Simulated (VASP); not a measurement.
The system is MgBr2.

```
CELL_PARAMETERS angstrom
1.80488 1.04205 6.63310
-1.80488 1.04205 6.63310
0.00000 -2.08409 6.63310
ATOMIC_POSITIONS crystal
Mg 0.00000 0.00000 0.00000
Br 0.41756 0.41756 0.41756
Br 0.24911 0.24911 0.24911
```

The cell was built by a generator and needn't be a form met in nature.

The cell isn't the ideal one: biaxial_xy strain -3.0%.

Base run:

| Quantity | Value |
| --- | --- |
| Program | VASP 6.6.1 |
| Functional | PBE |
| Potentials or basis | VASP PAW PBE potentials, release 64 (Mg, Br) |
| Cutoff | 520 eV |
| k mesh | 8 × 8 × 8 |
| Occupations | fermi-dirac, width 0.02 eV |
| Spin | no spin polarisation |

Its results: band gap on the k mesh 3.58 eV, indirect (least direct gap 3.67 eV); pressure 4.0 GPa; largest force 0.039 eV/Å.

Problem. The run is repeated on the same cell with these changes: functional from PBE to r2SCAN; occupations from fermi-dirac, width 0.02 eV to gaussian, width 0.01 eV. What comes out?

Solution. Band gap on the k mesh 4.34 eV, indirect (least direct gap 4.43 eV); pressure 2.9 GPa; largest force 0.061 eV/Å.

Caveats: the PAW data sets were made with another functional, which shifts forces and pressure a little (some runs).

A k mesh can miss the band edges.

Wall-clock times with 3 atoms in the input: PBE single point, 4.9 min; r2SCAN single point, 21 min. They ran on one MPI rank of AMD EPYC 7R13 (Zen 3). Launch command: `mpirun -np 1 vasp_std > vasp.out`. This isn't a like-for-like benchmark. The hosts were shared with other jobs.
